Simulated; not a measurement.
**4 guesses for Sn₄C and where they end**

All numbers below come from DFT PBE, scalar-relativistic, plane waves, PAW. All cells share a 420 eV cutoff and Γ-centred k meshes spaced about 0.3 Å⁻¹ or finer (0.25 for metals, 2π included). No spin polarisation in the final relaxations.

Each guess was relaxed in cell and atoms at zero pressure, within the symmetry of its start. These are static total energies at zero pressure. Coordination counts Sn atoms around C (those within 1.25 times the shortest such distance or 1.15 times the sum of covalent radii, 1.27 where that leaves under three).

| guess | made from | start group | V start (Å³/atom) | end group | V end (Å³/atom) | coordination at the end | gap on mesh (eV) | E over the lowest end (meV/atom) |
| --- | --- | --- | --- | --- | --- | --- | --- | --- |
| 1 | Co4H type | P-3m1 | 22.4 | P-3m1 | 22.8 | C 6 | 0 | 0 |
| 2 | FeCl4 type | Cmmm | 24.5 | Cmmm | 23.5 | C 6 | 0 | 48 |
| 3 | a cell proposed by chemical analogy | P-43m | 23.8 | ? | ? | ? | ? | ? |
| 4 | H4C type | I-43m | 33.4 | I-43m | 26.3 | C 4 | 0 | 100 |

Guess 3 as it starts:

```cif
data_structure
_symmetry_space_group_name_H-M 'P-43m'
_symmetry_Int_Tables_number 215
_cell_length_a 4.9200
_cell_length_b 4.9200
_cell_length_c 4.9200
_cell_angle_alpha 90.000
_cell_angle_beta 90.000
_cell_angle_gamma 90.000
_cell_volume 119.10
loop_
_atom_site_label
_atom_site_type_symbol
_atom_site_symmetry_multiplicity
_atom_site_Wyckoff_symbol
_atom_site_fract_x
_atom_site_fract_y
_atom_site_fract_z
_atom_site_occupancy
Sn1 Sn 4 e 0.73500 0.26500 0.73500 1
C1 C 1 a 0.00000 0.00000 0.00000 1
```

Q: Fill in the missing row: what does this guess relax into, and where does it rank?

A: It ends in space group P-43m (No. 215), with a = 5.030 Å, 25.5 Å³/atom and no gap. It lies 88 meV/atom over the lowest end, above guess 2 and below guess 4. Counting Sn atoms around C, this end has C 4 and the lowest (guess 1) has C 6.

```
Sn C
1.0
     5.02998    0.00000    0.00000
     0.00000    5.02998    0.00000
     0.00000    0.00000    5.02998
Sn C
4 1
Direct
  0.74842 0.25158 0.74842
  0.25158 0.74842 0.74842
  0.74842 0.74842 0.25158
  0.25158 0.25158 0.25158
  0.00000 0.00000 0.00000
```

Energies over the elements count from the elements' standard structures at the same level, with no fitted energy shifts. The references include grey tin.

Q: Is the lowest end bound against the elements?

A: No: its formation energy is +0.55 eV/atom. The separate elements lie lower, so it is unstable against them.

For metals, differences of a few meV/atom aren't resolved. The reference form of C is held partly by dispersion forces, which this level lacks. Cells relaxed within their symmetry can be saddle points. A lower structure may well exist outside this small set. Some candidate types were left out of the draw beforehand, so a known form may be missing.

Time and hardware: 8 of the runs behind this (PBE cell relaxation; inputs of 5 atoms) needed 7.5 s to 3.3 min of wall time each (median 33 s), on one thread of Arm Neoverse V2. Launch command: `dft run input.yaml --threads 1 --pin off --max-ram 2560MiB --backend cpu --events-out ev --progress --plain --runs-dir out`. The hosts were shared, so the times are rough. The program was a development build.
